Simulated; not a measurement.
La$_{2}$InGe$_{2}$, a known structure type with other elements, at an estimated volume

```
La In Ge
1.0
     7.63851    0.00000    0.00000
     0.00000    7.63851    0.00000
     0.00000    0.00000    4.36507
La In Ge
4 2 4
Direct
  0.17813 0.67813 0.50000
  0.32187 0.17813 0.50000
  0.82187 0.32187 0.50000
  0.67813 0.82187 0.50000
  0.00000 0.00000 0.00000
  0.50000 0.50000 0.00000
  0.37847 0.87847 0.00000
  0.12153 0.37847 0.00000
  0.62153 0.12153 0.00000
  0.87847 0.62153 0.00000
```

Level: PBE, no spin polarisation; 420 eV; 5×5×8 Γ-centred mesh; fermi-dirac occupations (width 0.1 eV); the program, fixed geometry.

- Formation energy: -0.76 eV an atom against the elements' usual phases (free molecules for gases, crystals otherwise, with no correction for O₂ or N₂), so it is bound against them; other compounds may still compete. Relaxing would lower it.
- Electronic structure: It is a metal, with about 5.3 states/eV a cell as the mean within 0.25 eV of the Fermi level, mostly La d (45 %) and Ge p (21 %).
- Charges: Bader charges in e: La +1.24, In -0.33, Ge -1.08. In the mean La gives up most and Ge takes most.
- Stress: The pressure is 2.9 GPa (compression positive), so with the atoms held at these fractions the cell would first expand. The principal stresses 2.4, 2.4, 3.9 GPa differ, so its shape would change too.
- Forces: The largest is on Ge7 (and as large on other atoms): 0.30 eV/Å, components (0.21, 0.21, 0.00). It makes 0° with the line to a nearest neighbour, Ge9 at 2.63 Å, pointing towards it.

Origin: a known structure type with other elements, at an estimated volume, so it need not be a known compound. Caveats: f levels without a U or exact exchange are poorly placed.

Run time: the run behind this (10 atoms in its input) took 3.3 min on one thread (processor not recorded). The program was a development build.
